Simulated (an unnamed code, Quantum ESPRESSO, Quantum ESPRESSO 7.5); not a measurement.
## black phosphorene, 1 layer: response to a perpendicular field

Wanted: polarisability and gap of black phosphorene, 1 layer against a perpendicular field.

Calculated with Quantum ESPRESSO 7.5; plane-wave DFT, vdW-DF-cx, GBRV ultrasoft pseudopotentials made under PBE (geometry and cross-check by the unnamed code with PAW datasets; geometry under PBE).

Most raw output is cut from this account.

## (1) The starting structure

The cell holds 4 atoms: 4 P. Cell: a = 4.620 Å, b = 3.300 Å, c = 19.240 Å, α = 90.0°, β = 90.0°, γ = 90.0°. It derives from P. Vacuum lies along c.

Structure file:

```cif
data_structure
_symmetry_space_group_name_H-M 'P 1'
_symmetry_Int_Tables_number 1
_cell_length_a 4.6200
_cell_length_b 3.3000
_cell_length_c 19.2400
_cell_angle_alpha 90.000
_cell_angle_beta 90.000
_cell_angle_gamma 90.000
_cell_volume 293.33
loop_
_atom_site_label
_atom_site_type_symbol
_atom_site_fract_x
_atom_site_fract_y
_atom_site_fract_z
_atom_site_occupancy
P1 P 0.09000 0.00000 0.44179 1
P2 P 0.41000 0.50000 0.44699 1
P3 P 0.91000 0.00000 0.55821 1
P4 P 0.59000 0.50000 0.55301 1
```

## (2) Relaxation with the unnamed code

A relaxation in the unnamed code fixes the structure of this slab for the runs on it.

input.yaml

```yaml
crystal:
  lattice:
    - [4.62, 0.0, 0.0]
    - [0.0, 3.3, 0.0]
    - [0.0, 0.0, 19.24]
  atoms:
    - { symbol: P, position: [0.09, 0.0, 0.4417879418] }
    - { symbol: P, position: [0.41, 0.5, 0.446985447] }
    - { symbol: P, position: [0.91, 0.0, 0.5582120582] }
    - { symbol: P, position: [0.59, 0.5, 0.553014553] }
kpoints:
  mp_grid: { grid: [8, 8, 1] }
hamiltonian:
  xc: pbe
scf:
  occupations: { method: fermi_dirac, width: 0.05 }
  convergence: { dr2_threshold: 1.0e-08 }
efield:
  axis: 3
  dipole_correction: true
  ramp_position: 0.97
  ramp_width: 0.04
relax:
  f_tol: 0.01
  cell: { fix: [c, alpha, beta] }
output:
  write_potential: true
  write_density: true
  volumetric_format: npy
```

The run is started by

```console
> dft run input.yaml --threads 2 --pin off --max-ram 4096MiB --backend cpu --events-out ev --progress --plain --runs-dir out
```

It took 20 s on 2 threads of Arm Neoverse V2, shared host; peak memory 0.45 GiB; 39 s of CPU time.

The steps of the relaxation:

| step | energy less that of the first step (eV) | largest force component (eV/Å) | pressure (GPa) | volume (Å³) |
| --- | --- | --- | --- | --- |
| 1 | 0.0000 | 1.0166 | -0.07 | 293.33 |
| 2 | -0.0116 | 0.5662 | -0.05 | 295.04 |
| 3 | -0.0978 | 0.1363 | 0.01 | 293.95 |
| 4 | -0.1018 | 0.0058 | 0.01 | 294.10 |
| 5* | -0.1018 | 0.0058 | 0.01 | 294.10 |

Relaxation steps marked * repeat the geometry before them on a plane-wave basis chosen anew for their cell, so energy and pressure can jump there.

| cell as run | before | after | change |
| --- | --- | --- | --- |
| a (Å) | 4.620 | 4.629 | +0.2 % |
| b (Å) | 3.300 | 3.302 | +0.1 % |

The atoms that moved most (Å, along periodic axes as changes of fractional coordinates times the final cell, across vacuum about the mean position):

| atom | dx | dy | dz | length |
| --- | --- | --- | --- | --- |
| P3 | 0.005 | 0.000 | -0.067 | 0.067 |
| P1 | -0.005 | 0.000 | 0.067 | 0.067 |
| P4 | -0.004 | 0.000 | 0.033 | 0.034 |
| P2 | 0.004 | 0.000 | -0.033 | 0.034 |

The relaxed structure:

```cif
data_structure
_symmetry_space_group_name_H-M 'P 1'
_symmetry_Int_Tables_number 1
_cell_length_a 4.6289
_cell_length_b 3.3023
_cell_length_c 19.2400
_cell_angle_alpha 90.000
_cell_angle_beta 90.000
_cell_angle_gamma 90.000
_cell_volume 294.10
loop_
_atom_site_label
_atom_site_type_symbol
_atom_site_fract_x
_atom_site_fract_y
_atom_site_fract_z
_atom_site_occupancy
P1 P 0.08901 0.00000 0.44526 1
P2 P 0.41089 0.50000 0.44525 1
P3 P 0.91099 0.00000 0.55474 1
P4 P 0.58911 0.50000 0.55475 1
```

This step gave:

| Property | Result |
| --- | --- |
| free energy | -3022.6545 eV |
| Fermi energy | -1.446 eV |
| gap by band count | 0.9009 eV |
| symmetry operations | 2 |
| dipole along the normal | -7.43e-6 e·Å |
| vacuum level at the upper face over a Fermi level inside the gap | 4.588 eV |
| vacuum level at the lower face over a Fermi level inside the gap | 4.587 eV |

## (3) SCF with pw.x: no field

The zero-field run is the reference. tefield and dipfield are on already, so that all runs share k-points and boundary.

Level of this step: plane-wave DFT, vdW-DF-cx, GBRV ultrasoft pseudopotentials made under PBE (Quantum ESPRESSO 7.5). input_dft overrides the functional of the files.

f0.in

```
&control
  prefix = 'f0'
  outdir = './out'
  pseudo_dir = './pseudo'
  calculation = 'scf'
  tprnfor = .true.
  tefield = .true.
  dipfield = .true.
/
&system
  ibrav = 0
  nat = 4
  ntyp = 1
  ecutwfc = 40
  ecutrho = 200
  input_dft = 'vdw-df-cx'
  occupations = 'smearing'
  smearing = 'fd'
  degauss = 0.004
  edir = 3
  emaxpos = 0.97
  eopreg = 0.04
  eamp = 0.0
/
&electrons
  conv_thr = 1e-09
  mixing_beta = 0.4
  electron_maxstep = 120
  mixing_mode = 'plain'
/
ATOMIC_SPECIES
  P   30.9738  p_pbe_v1.5.uspp.F.UPF
CELL_PARAMETERS angstrom
  4.62892052559319 -0.00000000000000 0.00000000000000
  -0.00000000000000 3.30225142503617 -0.00000000000000
  0.00000000000000 -0.00000000000000 19.24000000000000
ATOMIC_POSITIONS crystal
  P   0.089011499944 0.000000000000 0.445255240746
  P   0.410893147121 0.500000000000 0.445252859088
  P   0.910988578513 -0.000000000000 0.554744759014
  P   0.589106774421 0.500000000000 0.554747141151
K_POINTS automatic
  8 8 1 0 0 0
```

The run is started by

```console
> OMP_NUM_THREADS=1 mpirun -n 2 pw.x -nk 2 -in f0.in > f0.out
```

Read from the output:

| Quantity | Value |
| --- | --- |
| free energy | -843.7976 eV |
| Fermi energy | -1.534 eV |
| dipole along the normal | 4.16e-5 e·Å |
| valence top, on the run's zero | -1.985 eV |
| conduction bottom, on the run's zero | -1.110 eV |
| gap by band count | 0.8754 eV |

The run needed 12 iterations to bring the estimated error under 1e-09 Ry; the largest force on any atom, held or free, is 0.09 eV/Å.

## (4) Electrostatic potential

plot_num = 11 writes the bare and Hartree potential. It leaves out exchange and correlation, which fade slowly, so it flattens close to the surface.

f0.pot.in

```
&inputpp
  prefix = 'f0'
  outdir = './out'
  filplot = 'f0.pot.dat'
  plot_num = 11
/
```

The run is started by

```console
> OMP_NUM_THREADS=1 mpirun -n 2 pp.x -in f0.pot.in > f0.pot.out
```

This step gave:

| Item | Value |
| --- | --- |
| slope of the potential above | 3.80e-5 eV/Å |
| upper vacuum line continued to the top atoms, over the valence top | 5.136 eV |
| slope of the potential below | -3.13e-5 eV/Å |
| lower vacuum line continued to the bottom atoms, over the valence top | 5.136 eV |
| vacuum level at the upper face over the valence top of the mesh | 5.136 eV |
| vacuum level at the lower face over the valence top of the mesh | 5.136 eV |

The vacuum is flat to 0.1 meV/Å, so its level is well defined. Inside the slab the curve depends on the local part of the pseudopotentials; only the vacuum level has a meaning of its own.

## (5) Bands along a path: no field

The density is frozen and the levels are solved along a path.

f0.bands.in is the input of step 3 with these lines changed:

```diff
@@ -1,7 +1,6 @@
 &control
-  prefix = 'f0'
+  prefix = 'f0.bands'
   outdir = './out'
   pseudo_dir = './pseudo'
-  calculation = 'scf'
-  tprnfor = .true.
+  calculation = 'bands'
   tefield = .true.
@@ -23,8 +22,9 @@
   eamp = 0.0
+  nbnd = 16
 /
 &electrons
-  conv_thr = 1e-09
+  conv_thr = 1e-07
   mixing_beta = 0.4
   electron_maxstep = 120
-  mixing_mode = 'plain'
+  mixing_mode = 'local-TF'
 /
@@ -41,3 +41,8 @@
   P   0.589106774421 0.500000000000 0.554747141151
-K_POINTS automatic
-  8 8 1 0 0 0
+K_POINTS crystal_b
+5
+  0.0000000000 0.0000000000 0.0000000000 14
+  0.5000000000 0.0000000000 0.0000000000 14
+  0.5000000000 0.5000000000 0.0000000000 14
+  0.0000000000 0.5000000000 0.0000000000 14
+  0.0000000000 0.0000000000 0.0000000000 1
```

The run is started by

```console
> cp -r out/f0.save out/f0.bands.save
> cp out/f0.xml out/f0.bands.xml
> OMP_NUM_THREADS=1 mpirun -n 2 pw.x -nk 2 -in f0.bands.in > f0.bands.out
```

This step gave:

| Quantity | Value |
| --- | --- |
| gap by band count | 0.8749 eV |

Band numbers count within the set of bands kept for display. Electronic bands along the path, in eV, zero at the highest filled level of the SCF mesh; v1 is the highest filled band, c1 the lowest empty one:

| point | v4 | v3 | v2 | v1 | c1 | c2 | c3 | c4 |
| --- | --- | --- | --- | --- | --- | --- | --- | --- |
| Γ | -3.31 | -1.73 | -1.66 | 0.00 | 0.88 | 1.64 | 2.67 | 3.30 |
| halfway | -3.08 | -1.95 | -1.37 | -0.73 | 1.84 | 2.11 | 2.11 | 3.21 |
| X | -2.52 | -2.52 | -1.27 | -1.27 | 2.08 | 2.09 | 3.56 | 3.56 |
| halfway | -2.74 | -2.74 | -1.47 | -1.47 | 2.69 | 2.69 | 3.61 | 3.61 |
| S | -4.55 | -4.55 | -1.10 | -1.10 | 2.37 | 2.38 | 3.80 | 3.80 |
| halfway | -3.64 | -3.64 | -1.29 | -1.29 | 1.64 | 1.65 | 3.07 | 3.07 |
| Y | -2.69 | -2.69 | -1.93 | -1.93 | 1.22 | 1.22 | 2.16 | 2.16 |
| halfway | -3.85 | -3.10 | -1.60 | -0.41 | 1.27 | 1.54 | 3.36 | 3.49 |
| Γ | -3.31 | -1.73 | -1.66 | 0.00 | 0.88 | 1.64 | 2.67 | 3.30 |

Along this path the valence top lies at Γ and the conduction bottom at Γ.

## (6) SCF with pw.x: field 0.1 V/Å

eamp is the field in Hartree atomic units (1 a.u. = 51.42 V/Å). With dipfield on, it is the field in the vacuum beside an isolated sheet. The run starts from the density of the one before.

f1.in is the input of step 3 with these lines changed:

```diff
@@ -1,3 +1,3 @@
 &control
-  prefix = 'f0'
+  prefix = 'f1'
   outdir = './out'
@@ -22,3 +22,3 @@
   eopreg = 0.04
-  eamp = 0.0
+  eamp = 0.00194469
 /
@@ -29,2 +29,3 @@
   mixing_mode = 'plain'
+  startingpot = 'file'
 /
```

The run is started by

```console
> cp -r out/f0.save out/f1.save
> OMP_NUM_THREADS=1 mpirun -n 2 pw.x -nk 2 -in f1.in > f1.out
```

This step gave:

| Property | Result |
| --- | --- |
| free energy | -843.7995 eV |
| Fermi energy | -1.520 eV |
| dipole along the normal | 0.03860 e·Å |
| valence top, on the run's zero | -1.971 eV |
| conduction bottom, on the run's zero | -1.096 eV |

The dipole goes from 0.0000 to 0.0386 e Å, 0.3856 e Å per V/Å.

## (7) Potential by pp.x

f1.pot.in

```
&inputpp
  prefix = 'f1'
  outdir = './out'
  filplot = 'f1.pot.dat'
  plot_num = 11
/
```

The run is started by

```console
> OMP_NUM_THREADS=1 mpirun -n 2 pp.x -in f1.pot.in > f1.pot.out
```

This step gave:

- slope of the potential above: 0.1000 eV/Å
- upper vacuum line continued to the top atoms, over the valence top: 5.013 eV
- slope of the potential below: 0.09996 eV/Å
- lower vacuum line continued to the bottom atoms, over the valence top: 5.260 eV

The slope in the vacuum is 0.100 eV/Å for an applied 0.10 V/Å, as it should be.

## (8) Ground state: field 0.2 V/Å

f2.in is the input of step 6 with these lines changed:

```diff
@@ -1,3 +1,3 @@
 &control
-  prefix = 'f1'
+  prefix = 'f2'
   outdir = './out'
@@ -22,3 +22,3 @@
   eopreg = 0.04
-  eamp = 0.00194469
+  eamp = 0.00388938
 /
```

The run is started by

```console
> cp -r out/f0.save out/f2.save
> OMP_NUM_THREADS=1 mpirun -n 2 pw.x -nk 2 -in f2.in > f2.out
```

Numbers from this step:

- free energy: -843.8053 eV
- Fermi energy: -1.508 eV
- dipole along the normal: 0.07732 e·Å
- valence top, on the run's zero: -1.958 eV
- conduction bottom, on the run's zero: -1.084 eV
- gap by band count: 0.8735 eV

The dipole goes from 0.0000 to 0.0773 e Å, 0.3864 e Å per V/Å.

## (9) Potential by pp.x

f2.pot.in

```
&inputpp
  prefix = 'f2'
  outdir = './out'
  filplot = 'f2.pot.dat'
  plot_num = 11
/
```

The run is started by

```console
> OMP_NUM_THREADS=1 mpirun -n 2 pp.x -in f2.pot.in > f2.pot.out
```

Numbers from this step:

| Quantity | Value |
| --- | --- |
| slope of the potential above | 0.2000 eV/Å |
| upper vacuum line continued to the top atoms, over the valence top | 4.892 eV |
| slope of the potential below | 0.2000 eV/Å |
| lower vacuum line continued to the bottom atoms, over the valence top | 5.385 eV |

The slope in the vacuum is 0.200 eV/Å for an applied 0.20 V/Å, as it should be.

## (10) Bands along a path: field 0.2 V/Å

f2.bands.in is the input of step 5 with these lines changed:

```diff
@@ -1,3 +1,3 @@
 &control
-  prefix = 'f0.bands'
+  prefix = 'f2.bands'
   outdir = './out'
@@ -21,3 +21,3 @@
   eopreg = 0.04
-  eamp = 0.0
+  eamp = 0.00388938
   nbnd = 16
```

The run is started by

```console
> cp -r out/f2.save out/f2.bands.save
> cp out/f2.xml out/f2.bands.xml
> OMP_NUM_THREADS=1 mpirun -n 2 pw.x -nk 2 -in f2.bands.in > f2.bands.out
```

Read from the output:

* valence top, on the run's zero: -1.957 eV
* gap by band count: 0.8730 eV

Band numbers count within the set of bands kept for display. The electronic bands at the labelled points (eV, zero at the highest filled level of the SCF mesh; v1 is the highest filled band, c1 the lowest empty one):

| point | v4 | v3 | v2 | v1 | c1 | c2 | c3 | c4 |
| --- | --- | --- | --- | --- | --- | --- | --- | --- |
| Γ | -3.31 | -1.73 | -1.66 | 0.00 | 0.87 | 1.64 | 2.67 | 3.30 |
| halfway | -3.08 | -1.95 | -1.37 | -0.73 | 1.84 | 2.11 | 2.12 | 3.21 |
| X | -2.53 | -2.51 | -1.29 | -1.26 | 2.08 | 2.09 | 3.54 | 3.56 |
| halfway | -2.75 | -2.73 | -1.49 | -1.45 | 2.69 | 2.70 | 3.61 | 3.62 |
| S | -4.55 | -4.55 | -1.10 | -1.10 | 2.37 | 2.38 | 3.80 | 3.80 |
| halfway | -3.64 | -3.64 | -1.29 | -1.29 | 1.64 | 1.65 | 3.07 | 3.07 |
| Y | -2.69 | -2.69 | -1.93 | -1.93 | 1.22 | 1.22 | 2.16 | 2.16 |
| halfway | -3.85 | -3.10 | -1.60 | -0.41 | 1.27 | 1.54 | 3.36 | 3.49 |
| Γ | -3.31 | -1.73 | -1.66 | 0.00 | 0.87 | 1.64 | 2.67 | 3.30 |

Upper empty bands that drop with the field can be states of the vacuum, held by the sawtooth; they depend on the cell's width.

Along this path the valence top lies at Γ and the conduction bottom at Γ.

## (11) SCF with pw.x: field 0.3 V/Å

f3.in is the input of step 8 with these lines changed:

```diff
@@ -1,3 +1,3 @@
 &control
-  prefix = 'f2'
+  prefix = 'f3'
   outdir = './out'
@@ -22,3 +22,3 @@
   eopreg = 0.04
-  eamp = 0.00388938
+  eamp = 0.00583407
 /
```

The run is started by

```console
> cp -r out/f0.save out/f3.save
> OMP_NUM_THREADS=1 mpirun -n 2 pw.x -nk 2 -in f3.in > f3.out
```

Read from the output:

* free energy: -843.8150 eV
* Fermi energy: -1.497 eV
* dipole along the normal: 0.1160 e·Å
* valence top, on the run's zero: -1.946 eV
* conduction bottom, on the run's zero: -1.075 eV
* gap by band count: 0.8710 eV

The dipole goes from 0.0000 to 0.1160 e Å, 0.3865 e Å per V/Å.

## (12) Electrostatic potential

f3.pot.in

```
&inputpp
  prefix = 'f3'
  outdir = './out'
  filplot = 'f3.pot.dat'
  plot_num = 11
/
```

The run is started by

```console
> OMP_NUM_THREADS=1 mpirun -n 2 pp.x -in f3.pot.in > f3.pot.out
```

This step gave:

* slope of the potential above: 0.3000 eV/Å
* upper vacuum line continued to the top atoms, over the valence top: 4.772 eV
* slope of the potential below: 0.2999 eV/Å
* lower vacuum line continued to the bottom atoms, over the valence top: 5.512 eV

The slope in the vacuum is 0.300 eV/Å for an applied 0.30 V/Å, as it should be.

Each curve counts from the valence top of its own run.

The runs together. The potential energy by z:

| z (Å) | potential at 0 V/Å (eV) | potential at 0.1 V/Å (eV) | potential at 0.2 V/Å (eV) | potential at 0.3 V/Å (eV) |
| --- | --- | --- | --- | --- |
| 0 | 5.14 | 4.77 | 4.41 | 4.04 |
| 1 | 5.14 | 4.50 | 3.87 | 3.24 |
| 2 | 5.14 | 4.60 | 4.07 | 3.54 |
| 3 | 5.14 | 4.70 | 4.27 | 3.84 |
| 4 | 5.14 | 4.80 | 4.47 | 4.14 |
| 5 | 5.13 | 4.90 | 4.67 | 4.44 |
| 6 | 5.10 | 4.97 | 4.83 | 4.70 |
| 7 | 4.56 | 4.51 | 4.46 | 4.41 |
| 8 | -4.98 | -4.99 | -5.00 | -5.01 |
| 9 | -9.41 | -9.42 | -9.42 | -9.42 |
| 10 | -3.68 | -3.68 | -3.68 | -3.68 |
| 11 | -11.5 | -11.5 | -11.5 | -11.5 |
| 12 | 3.97 | 4.00 | 4.04 | 4.07 |
| 13 | 5.07 | 5.18 | 5.30 | 5.41 |
| 14 | 5.13 | 5.34 | 5.55 | 5.77 |
| 15 | 5.14 | 5.45 | 5.76 | 6.07 |
| 16 | 5.14 | 5.55 | 5.96 | 6.37 |
| 17 | 5.14 | 5.65 | 6.16 | 6.67 |
| 18 | 5.14 | 5.75 | 6.36 | 6.97 |
| 19 | 5.14 | 5.20 | 5.27 | 5.34 |

## (13) Band structure: field 0.3 V/Å

f3.bands.in is the input of step 10 with these lines changed:

```diff
@@ -1,3 +1,3 @@
 &control
-  prefix = 'f2.bands'
+  prefix = 'f3.bands'
   outdir = './out'
@@ -21,3 +21,3 @@
   eopreg = 0.04
-  eamp = 0.00388938
+  eamp = 0.00583407
   nbnd = 16
```

The run is started by

```console
> cp -r out/f3.save out/f3.bands.save
> cp out/f3.xml out/f3.bands.xml
> OMP_NUM_THREADS=1 mpirun -n 2 pw.x -nk 2 -in f3.bands.in > f3.bands.out
```

This step gave:

| Quantity | Value |
| --- | --- |
| valence top, on the run's zero | -1.945 eV |
| gap by band count | 0.8704 eV |

Band numbers count within the set of bands kept for display. The electronic bands at the labelled points (eV, zero at the highest filled level of the SCF mesh; v1 is the highest filled band, c1 the lowest empty one):

| point | v4 | v3 | v2 | v1 | c1 | c2 | c3 | c4 |
| --- | --- | --- | --- | --- | --- | --- | --- | --- |
| Γ | -3.31 | -1.73 | -1.66 | 0.00 | 0.87 | 1.64 | 2.67 | 3.30 |
| halfway | -3.08 | -1.95 | -1.37 | -0.73 | 1.84 | 2.10 | 2.12 | 3.21 |
| X | -2.53 | -2.50 | -1.29 | -1.25 | 2.07 | 2.10 | 3.53 | 3.55 |
| halfway | -2.75 | -2.73 | -1.50 | -1.44 | 2.68 | 2.71 | 3.60 | 3.62 |
| S | -4.55 | -4.55 | -1.10 | -1.10 | 2.37 | 2.37 | 3.80 | 3.80 |
| halfway | -3.64 | -3.64 | -1.29 | -1.29 | 1.64 | 1.65 | 3.07 | 3.07 |
| Y | -2.70 | -2.69 | -1.93 | -1.93 | 1.22 | 1.22 | 2.16 | 2.16 |
| halfway | -3.85 | -3.10 | -1.60 | -0.41 | 1.26 | 1.53 | 3.36 | 3.49 |
| Γ | -3.31 | -1.73 | -1.66 | 0.00 | 0.87 | 1.64 | 2.67 | 3.30 |

Upper empty bands that drop with the field can be states of the vacuum, held by the sawtooth; they depend on the cell's width.

Along this path the valence top lies at Γ and the conduction bottom at Γ.

## (14) Valence density

The density shows how far the electrons spill into the vacuum.

f0.rho.in

```
&inputpp
  prefix = 'f0'
  outdir = './out'
  filplot = 'f0.rho.dat'
  plot_num = 0
/
```

The run is started by

```console
> OMP_NUM_THREADS=1 mpirun -n 2 pp.x -in f0.rho.in > f0.rho.out
```

This step gave:

```
electrons by integration : 20.00 e
```

Mean over planes. The valence density, planar mean by z:

| z (Å) | valence density, planar mean (e/Å³) |
| --- | --- |
| 4.5 | 2.0e-5 |
| 5.0 | 8.8e-5 |
| 5.5 | 3.7e-4 |
| 6.0 | 0.00148 |
| 6.5 | 0.00617 |
| 7.0 | 0.0276 |
| 7.5 | 0.113 |
| 8.0 | 0.295 |
| 8.5 | 0.365 |
| 9.0 | 0.320 |
| 9.5 | 0.251 |
| 10.0 | 0.292 |
| 10.5 | 0.344 |
| 11.0 | 0.332 |
| 11.5 | 0.197 |
| 12.0 | 0.0556 |
| 12.5 | 0.0125 |
| 13.0 | 0.00293 |
| 13.5 | 7.2e-4 |
| 14.0 | 1.7e-4 |
| 14.5 | 4.1e-5 |
| 15.0 | 9.6e-6 |

Valence density in the ca plane at fractional y = 0.000, with atoms of P within 0.2 Å of it. It is the smooth field of the valence electrons, not physical close to the nuclei.

Values in units of 1e-1 e/Å³, 7 rows by 16 columns, each cell a mean:
```
0.0 0.0 0.0 0.0 0.0 0.0 0.1 1.4 5.0 5.3 7.3 4.9 0.7 0.0 0.0 0.0
0.0 0.0 0.0 0.0 0.0 0.0 0.0 0.3 1.0 1.8 4.7 3.5 0.4 0.0 0.0 0.0
0.0 0.0 0.0 0.0 0.0 0.0 0.0 0.2 0.4 0.7 2.1 1.3 0.2 0.0 0.0 0.0
0.0 0.0 0.0 0.0 0.0 0.0 0.0 0.3 1.0 0.8 0.7 0.5 0.1 0.0 0.0 0.0
0.0 0.0 0.0 0.0 0.0 0.0 0.1 0.7 3.0 1.9 0.5 0.3 0.1 0.0 0.0 0.0
0.0 0.0 0.0 0.0 0.0 0.0 0.1 2.0 5.0 4.1 2.0 1.2 0.2 0.0 0.0 0.0
0.0 0.0 0.0 0.0 0.0 0.0 0.1 2.9 7.3 6.4 5.8 4.7 0.5 0.0 0.0 0.0
```
Columns run along c (16.0 Å, from fractional 0.00 to 0.83 of the cell), rows up along a (4.6 Å). Atoms in or near the plane, at fractional coordinates: P at (0.45, 0.09), P at (0.55, 0.91).

The density integrates to 20.000 electrons, as the 20 of the input ask.

## (15) Valence density

f2.rho.in

```
&inputpp
  prefix = 'f2'
  outdir = './out'
  filplot = 'f2.rho.dat'
  plot_num = 0
/
```

The run is started by

```console
> OMP_NUM_THREADS=1 mpirun -n 2 pp.x -in f2.rho.in > f2.rho.out
```

(Part 1 of 2 ends here.)

[Logs are printed without paths, hosts, clocks, repeated set-up lines and the standing remarks that a program may print on its own settings, such as how far it seeks lower states.]

[Hosts, paths, dates, database ids (printed as entryN), source tags and the programs' standing remarks are cut or masked in the printed files.]

[Maps of the electrostatic potential energy from the unnamed code leave out the sawtooth potential of an applied field or a dipole correction, so their vacuum need not be flat; planar profiles and work functions include it.]
